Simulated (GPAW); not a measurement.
Runs of GPAW 26.7.0 on HoTe. It takes space group Fm-3m (No. 225, cubic). The conventional cell has a = 6.072 Å, b = 6.072 Å, c = 6.072 Å, α = 90.00°, β = 90.00°, γ = 90.00°. Ho (site symmetry m-3m) has 6 Te at 3.04 Å as nearest neighbours. Around Te (site symmetry m-3m) lie 6 Ho at 3.04 Å. The cell comes from a database or a generator and needn't be the stable form of this composition.

```tsv
level	spin	U	fixed moment (μB)	start of the occupation matrix	cycles with the matrix held	symmetry	gap on the mesh (eV)	pressure (GPa)	moment (μB)
r2SCAN+U	collinear, ferromagnetic start	Ho f U = 6 eV	-	atoms	-	-	none	9.6	3.10
r2SCAN+U	collinear, ferromagnetic start	Ho f U = 6 eV	4.0	atoms	-	-	-	2.8	4.00
r2SCAN+U	collinear, ferromagnetic start	Ho f U = 2.5 eV	-	atoms	-	-	none	4.4	3.72
PBE+U	collinear, ferromagnetic start	Ho f U = 4 eV	-	random	15	point_group=False	none	7.2	(c)
PBE+U	collinear, ferromagnetic start	Ho f U = 4 eV	-	spherical	16	point_group=False	none	7.9	3.30
r2SCAN+U	off	Ho f U = 6 eV	-	atoms	-	-	none	(b)	-
PBE+U	off	Ho f U = 4 eV	-	atoms	-	-	none	(a)	-
```

Alike in all rows: task single point from a typed occupation; potentials or basis GPAW PAW data sets (gpaw-data 1.2.1), pw; cell as given; k mesh 5 × 5 × 5; cutoff (eV) 600; smearing gaussian 0.05 eV.

Task: Fill in the values left out.

Result: (a) 7.4; (b) 8.8; (c) 3.38.

Caveats: the cutoff is short for stress and forces, so pressures can be off by a GPa or more; one-centre terms of the f shell are cut off; the magnetic or orbital state may not be the lowest (some runs); spin-orbit coupling is left out, which moves the levels of the heavy elements (some runs); the PAW data sets were made with another functional, which shifts forces and pressure a little (some runs); the occupation matrix was held by a function in the script for the first cycles and then freed (some runs); the end state hangs on it (some runs).

A k mesh can miss the band edges, and the runs leave out spin-orbit coupling on Ho, Te.

A gap of «none» marks a metal or a gap under the smearing width.

Time and hardware: 7 timed runs behind this (inputs of 2 atoms) took 16 s to 25 min of wall time each (median 74 s), on one thread of various AMD EPYC and Intel Xeon processors. The hosts were shared with other jobs, which can slow a run.
